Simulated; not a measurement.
# Forms of In₆O: one energy to predict

All numbers below come from an electronic-structure code, DFT PBE, scalar-relativistic, plane waves, PAW. All cells share a 420 eV cutoff and Γ-centred k meshes spaced about 0.3 Å⁻¹ or finer (0.25 for metals, 2π included). No spin polarisation.

All energies are static (0 K, no zero-point motion). Rows are sorted by volume; energies count from the lowest form computed. Coordination counts In atoms around O (those within 1.25 times the shortest such distance or 1.15 times the sum of covalent radii, 1.27 where that leaves under three; a plus sign parts nearer from farther groups; the shortest distance is added where it exceeds 1.18 times the sum of covalent radii).

```
row    form    source  atoms    coordination  V (Å³/atom)  gap on mesh (eV)  ΔE (meV/atom)
  1     R-3  invented      7  O 6 from 2.5 Å         24.4                 0             54
  2   P-3m1  invented      7  O 6 from 2.5 Å         24.4                 0              0
  3   P-31m  invented      7  O 6 from 2.5 Å         24.5                 0             32
  4   P-31c  invented     14  O 6 from 2.5 Å         24.5                 0             58
  5  P4/mmm  invented      7           O 4+2         24.5                 0              ?
```

The cell of row 5:

```cif
data_structure
_symmetry_space_group_name_H-M 'P4/mmm'
_symmetry_Int_Tables_number 123
_cell_length_a 3.3446
_cell_length_b 3.3446
_cell_length_c 15.3557
_cell_angle_alpha 90.000
_cell_angle_beta 90.000
_cell_angle_gamma 90.000
_cell_volume 171.77
loop_
_atom_site_label
_atom_site_type_symbol
_atom_site_symmetry_multiplicity
_atom_site_Wyckoff_symbol
_atom_site_fract_x
_atom_site_fract_y
_atom_site_fract_z
_atom_site_occupancy
In1 In 2 h 0.50000 0.50000 0.82535 1
In2 In 1 a 0.00000 0.00000 0.00000 1
In3 In 2 g 0.00000 0.00000 0.34173 1
In4 In 1 d 0.50000 0.50000 0.50000 1
O1 O 1 c 0.50000 0.50000 0.00000 1
```

Question: How far above the lowest form does the open row lie?

Answer: 73 meV/atom, which puts it above row 4, the highest in the table. Counting In atoms around O, row 5 has O 4+2 and the lowest form (row 2) has O 6 from 2.5 Å.

An observed structure of this formula, if there is one, may be missing.

For metals, differences of a few meV/atom aren't resolved. Cells relaxed within their symmetry can be saddle points. Some types were kept out of the candidates beforehand, so the set may lack a known form.

Timing: 10 of the runs behind this (PBE cell relaxation; inputs of 7 to 14 atoms) took 9.7 s to 3.7 min of wall time each (median 64 s), on one thread of Intel Xeon 6975P-C (Granite Rapids). Launch command: `dft run input.yaml --threads 1 --pin off --max-ram 2560MiB --backend cpu --events-out ev --progress --plain --runs-dir out`. The hosts were shared, and the program was a development build.
